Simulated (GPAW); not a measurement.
DyS:

```xyz
2
Lattice="3.3099 0.0000 0.0000 0.0000 3.3099 0.0000 0.0000 0.0000 3.3099" Properties=species:S:1:pos:R:3 pbc="T T T"
Dy    0.0000    0.0000    0.0000
S     1.6550    1.6550    1.6550
```

The cell comes from a database or a generator and needn't be the stable form of this composition.

- Program: GPAW 26.7.0
- Task: relaxation of cell and atoms
- Functional: PBE
- Potentials or basis: GPAW PAW data sets (gpaw-data 1.2.1)
- Cutoff: 800 eV
- Basis: pw
- k mesh: 6 × 6 × 6
- Occupations: fermi-dirac, width 0.05 eV
- Spin: collinear spin, ferromagnetic start
- Starting moments: [5.0, 0.0] μB

At the start: pressure 11.1 GPa; volume 18.13 Å³/atom.

Task: Where does the relaxation end?

Result: Over 4 steps the energy falls by 68.0 meV/atom and the volume is 20.36 Å³/atom (+12.3 %); space group Pm-3m (No. 221, to 0.05 Å); moment 4.45 μB per cell.

Step by step:
```
step  energy change (eV)  largest force (eV/Å)  pressure (GPa)  volume (Å³)
   1              0.0000                0.0000           11.06        36.26
   2             -0.0578                0.0000            8.04        37.25
   3             -0.1353                0.0000            0.83        40.32
   4             -0.1361                0.0000            0.09        40.72
```

Final structure:
```yaml
crystal:
  lattice:
    - [3.44047, 0.00000, 0.00000]
    - [0.00000, 3.44047, 0.00000]
    - [0.00000, 0.00000, 3.44047]
  atoms:
    - { symbol: Dy, position: [0.00000, 0.00000, 0.00000] }
    - { symbol: S, position: [0.50000, 0.50000, 0.50000] }
```

Caveat: one-centre terms of the f shell are cut off; the magnetic or orbital state may not be the lowest; each step starts from the last one's moments, so a moment once lost doesn't come back; the real-space grid changes only in steps as the cell moves; without U or exact exchange the f levels are misplaced, which can close gaps and shift moments and volumes.

Timing: the PBE cell relaxation behind this (2 atoms in its input) needed 3.9 min of wall time on one thread of Arm Neoverse V2. The host was shared with other jobs.
